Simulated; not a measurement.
**Sc2Ni2Sn, a slab in vacuum**

```yaml
crystal:
  lattice:
    - [6.90529, 0.00000, 0.00000]
    - [0.02173, 3.33139, 0.00000]
    - [0.00000, 0.00000, 23.74947]
  atoms:
    - { symbol: Sc, position: [0.66866, 0.45640, 0.35790] }
    - { symbol: Sc, position: [0.15278, 0.54053, 0.41010] }
    - { symbol: Sc, position: [0.34837, 0.50671, 0.55833] }
    - { symbol: Sc, position: [0.85461, 0.49248, 0.51101] }
    - { symbol: Sn, position: [0.01736, 0.00151, 0.60938] }
    - { symbol: Sn, position: [0.52717, 0.05631, 0.46360] }
    - { symbol: Ni, position: [0.86465, 0.04350, 0.43095] }
    - { symbol: Ni, position: [0.37805, 0.01342, 0.64210] }
    - { symbol: Ni, position: [0.13756, 0.03697, 0.49465] }
    - { symbol: Ni, position: [0.62427, 0.05536, 0.57644] }
```

Method: r2SCAN, dipole correction along c with an applied field of -0.016 V/Å, no spin polarisation; PAW, plane waves to 500 eV, 3×5×1 Γ-centred mesh, fermi-dirac occupations (width 0.0267 eV), atoms fixed.

Task: Is there a gap?

Result: It is a metal, with about 7.7 states/eV a cell as the mean within 0.25 eV of the Fermi level, mostly Sc d (47 %), Ni d (22 %) and Sn p (14 %).

Task: Describe some of the short contacts.

Result: Ni–Ni at 2.31 Å: least valence density 0.45 e/Å³ and ELF 0.26 there. Sc–Ni at 2.42 Å: least valence density 0.36 e/Å³ and ELF 0.17 there. Sn–Ni at 2.46 Å: least valence density 0.44 e/Å³ and ELF 0.33 there. Both are smooth PAW fields, read partly inside the augmentation spheres.

Task: Where is the largest force?

Result: The largest is on Ni7: 2.43 eV/Å, components (0.58, -0.65, -2.26). It makes 113° with the line to a nearest neighbour, Ni9 at 2.42 Å.

Origin: a slab in vacuum, so it need not be a known compound. Caveats: the exchange-correlation potential is rough where the density is thin; no spin polarisation, so a magnetic state may lie lower; the k mesh is coarse if the cell is a metal; atoms or cell far from equilibrium; stress is the mean over slab and vacuum.

Run time: the run behind this (10 atoms in its input) took 4.3 min (wall time) on 2 threads (processor not recorded). The program was a development build.
